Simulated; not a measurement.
**Structure relaxation of CsMoO6**

Computed with DFT PBE, scalar-relativistic, plane waves, PAW. Cutoff 420 eV, Γ-centred k mesh, Gaussian smearing, no spin polarisation in the final step.

The start puts CsMoO6 on the sites of a reported ZrTiF6 cell (Fm-3m, No. 225), with Cs in place of Zr, Mo in place of Ti, O in place of F, at a guessed volume.

```
Cs Mo O
1.0
     0.00000    4.14168    4.14168
     4.14168    0.00000    4.14168
     4.14168    4.14168    0.00000
Cs Mo O
1 1 6
Direct
  0.00000 0.00000 0.00000
  0.50000 0.50000 0.50000
  0.24318 0.24318 0.75682
  0.75682 0.75682 0.24318
  0.75682 0.24318 0.24318
  0.24318 0.75682 0.75682
  0.24318 0.75682 0.24318
  0.75682 0.24318 0.75682
```

Steps on the 4×4×4 mesh (8 atoms). 12 of 19 steps are shown, and the free energy counts from the last. Trial steps that were taken back and renewals of the plane-wave basis can be among the rows.

```tsv
step	ΔF (meV/atom)	V (Å³/atom)	P (GPa)	largest force component (eV/Å)
1	627.9	17.76	-11.90	3.537
3	271.0	16.14	3.00	0.398
4	254.0	16.90	2.14	0.224
6	192.9	21.42	2.85	0.010
8	176.3	23.63	-0.84	0.359
9	174.8	23.61	0.46	0.055
11	97.4	23.87	3.92	0.020
12	50.7	26.73	2.48	0.020
14	43.2	29.17	-0.07	0.061
16	9.7	29.23	1.19	0.015
17	6.1	30.48	0.54	0.006
19	0.0	32.00	0.02	0.021
```

A final relaxation ran on a 6×6×6 mesh. The relaxed crystal, Fm-3m (No. 225):

Space group Fm-3m (No. 225). a = 10.097 Å, b = 10.097 Å, c = 10.097 Å, α = 90.00°, β = 90.00°, γ = 90.00°
```tsv
atom	site	symmetry	x	y	z
Cs	4a	m-3m	0.0000	0.0000	0.0000
Mo	4b	m-3m	0.5000	0.0000	0.0000
O	24e	4m.m	0.5000	0.0000	0.8133
```

```json
{
 "Volume per atom": "32.17 Å³",
 "Density": "2.10 g/cm³",
 "Energy over the elements": "-0.40 eV/atom",
 "Gap on the 6×6×6 mesh": "0 eV (a metal)"
}
```

Formation energies are uncorrected and refer to the elements' standard structures at the same level (O₂ as a molecule).

The final run used a 6×6×6 mesh on its 8-atom cell and 0.10 eV smearing. The k mesh leaves about 4 meV/atom of noise in metals.

A structure relaxed within its symmetry needn't be a true minimum.

Cost: 3 runs of about 1.9 core-minutes in all, on Arm Neoverse V1 (shared hosts).